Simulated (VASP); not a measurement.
# BiS2 in VASP: further runs, part 2 of 2

VASP 6.6.1. Earlier steps stand in the parts before.

## Step 5: Single point, PBE (species swapped into a sheet of the CuS2 type)

INCAR reads:

```
SYSTEM = BiS2
PREC = Accurate
ENCUT = 520
EDIFF = 1E-7
ISMEAR = 0
SIGMA = 0.1
LREAL = .False.
LASPH = .True.
NELM = 100
ALGO = Normal
ISIF = 2
LWAVE = .False.
LCHARG = .True.
LDIPOL = .True.
IDIPOL = 3
DIPOL = 0.5 0.5 0.500
GGA = PE
LELF = .True.
LVHAR = .True.
LVACPOTAV = .True.
NBANDS = 20
```

KPOINTS reads:

```
Automatic mesh
0
Gamma
  4 4 1
  0 0 0
```

POSCAR reads:

```
BiS2
1.0
    5.0606789400      0.0000000000      0.0000000000
    0.0000000000      5.0606789400      0.0000000000
    0.0000000000      0.0000000000     14.0000000000
Bi S
1 2
Direct
    0.0000000000      0.0000000000      0.5000000000
    0.0000000000      0.5000000000      0.5000000000
    0.5000000000      0.0000000000      0.5000000000
```

Potentials or basis: VASP PAW PBE potentials, release 64 (Bi_d, S).

Started as:

```
cat potpaw_PBE.64/Bi_d/POTCAR potpaw_PBE.64/S/POTCAR > POTCAR
mpirun -np 1 vasp_std > vasp.out
```

OUTCAR:

```text
SYSTEM = BiS2
   PREC = Accurate
   ENCUT = 520
   EDIFF = 1E-7
   ISMEAR = 0
   LREAL = .False.
   LASPH = .True.
   NELM = 100
   ISIF = 2
   GGA = PE

 ion  position               nearest neighbor table
   1  0.000  0.000  0.500-   2 2.53   3 2.53   2 2.53   3 2.53
   2  0.000  0.500  0.500-   1 2.53   1 2.53
   3  0.500  0.000  0.500-   1 2.53   1 2.53

  LATTYP: Found a simple tetragonal cell.
 ALAT       =     5.0606789400
 C/A-ratio  =     2.7664272257

  Lattice vectors:

[... 312 lines left out ...]
  FORCE on cell =-STRESS in cart. coord.  units (eV):
  Direction    XX          YY          ZZ          XY          YZ          ZX
  --------------------------------------------------------------------------------------
  -------------------------------------------------------------------------------------
  Total        1.8408167      1.8408167     -0.0304212      0.0000000      0.0000000      0.0000000
  in kB        8.2257505      8.2257505     -0.1359382      0.0000000      0.0000000      0.0000000
  external PRESSURE =       5.4385209 kB  Pullay stress =       0.0000000 kB

 VOLUME and BASIS-vectors are now :
 -----------------------------------------------------------------------------
  energy-cutoff  :      520.00
  volume of cell :      358.55
      direct lattice vectors                 reciprocal lattice vectors
     5.060678940  0.000000000  0.000000000     0.197601945  0.000000000  0.000000000
     0.000000000  5.060678940  0.000000000     0.000000000  0.197601945  0.000000000
     0.000000000  0.000000000 14.000000000     0.000000000  0.000000000  0.071428571

 POSITION                                       TOTAL-FORCE (eV/Angst)
 -----------------------------------------------------------------------------------
      0.00000      0.00000      7.00000         0.000000      0.000000      0.000000
      0.00000      2.53034      7.00000         0.000000      0.000000      0.000000
      2.53034      0.00000      7.00000         0.000000      0.000000      0.000000
 -----------------------------------------------------------------------------------
    total drift:                               -0.000000     -0.000000      0.000000

  FREE ENERGIE OF THE ION-ELECTRON SYSTEM (eV)
  ---------------------------------------------------
  free  energy   TOTEN  =       -10.3978290405 eV

  energy  without entropy=      -10.3837397817  energy(sigma->0) =      -10.39078441

 vacuum level on the upper side and lower side of the slab         2.072         2.072
```

OSZICAR:

```text
N       E                     dE             d eps       ncg     rms          rms(c)
DAV:   1     0.200760130229E+03    0.20076E+03   -0.10892E+04   288   0.994E+02
DAV:   2     0.133403762612E+02   -0.18742E+03   -0.18352E+03   312   0.229E+02
DAV:   3    -0.110047733253E+02   -0.24345E+02   -0.24185E+02   304   0.907E+01
[... 13 lines left out ...]
DAV:  17    -0.103978195834E+02   -0.58346E-04   -0.47748E-06   200   0.885E-03    0.123E-03
DAV:  18    -0.103978265510E+02   -0.69675E-05   -0.29900E-07   212   0.182E-03    0.870E-04
DAV:  19    -0.103978288763E+02   -0.23253E-05   -0.11000E-07   196   0.188E-03    0.296E-04
DAV:  20    -0.103978290192E+02   -0.14288E-06   -0.76008E-09   200   0.581E-04    0.138E-04
DAV:  21    -0.103978290405E+02   -0.21324E-07   -0.32258E-09   180   0.308E-04
   1 F= -.10397829E+02 E0= -.10390784E+02  d E =-.140893E-01
```

stdout:

```text
POSCAR found type information on POSCAR BiS
 POSCAR found :  2 types and       3 ions
 scaLAPACK will be used
 LDA part: xc-table for (Slater+PW92), standard interpolation
 POSCAR, INCAR and KPOINTS ok, starting setup
 FFT: planning ... GRIDC
 FFT: planning ... GRID_SOFT
 FFT: planning ... GRID
 WAVECAR not read
 entering main loop
 -----------------------------------------------------------------------------
|                                                                             |
|           W    W    AA    RRRRR   N    N  II  N    N   GGGG   !!!           |
|           W    W   A  A   R    R  NN   N  II  NN   N  G    G  !!!           |
|           W    W  A    A  R    R  N N  N  II  N N  N  G       !!!           |
|           W WW W  AAAAAA  RRRRR   N  N N  II  N  N N  G  GGG   !            |
|           WW  WW  A    A  R   R   N   NN  II  N   NN  G    G                |
|           W    W  A    A  R    R  N    N  II  N    N   GGGG   !!!           |
|                                                                             |
|     Did not find any points to average over, which means that no vacuum     |
|     field-free region was found. Please increase the size of  your cell     |
|     in the dimension of the dipole correction to obtain accurate            |
|     workfunction values.                                                    |
|                                                                             |
 -----------------------------------------------------------------------------
```

It took 61 s on 1 thread of Intel Xeon Platinum 8488C (Sapphire Rapids), shared host; peak memory 0.42 GiB.

What came out:

* Free energy: -10.3978 eV
* Band gap on the k mesh: none (metal or under the smearing width)
* Work function of the upper face: 5.41 eV
* Work function of the lower face: 5.41 eV

Levels at points of the mesh, in eV from the Fermi level:
```
           k point  band 10  band 11  band 12  band 13  band 14  band 15  band 16  band 17
(0.00, 0.00, 0.00)    -5.21    -2.86    -0.75    -0.47    -0.47     2.41     4.24     5.46
(0.50, 0.00, 0.00)    -2.22    -1.31    -1.22    -0.92     0.35     1.38     3.06     5.53
(0.50, 0.50, 0.00)    -1.17    -1.17    -1.06    -0.46     0.56     1.65     2.19     2.19
```

Caveat: spin-orbit coupling is left out, which moves the levels of the heavy elements.
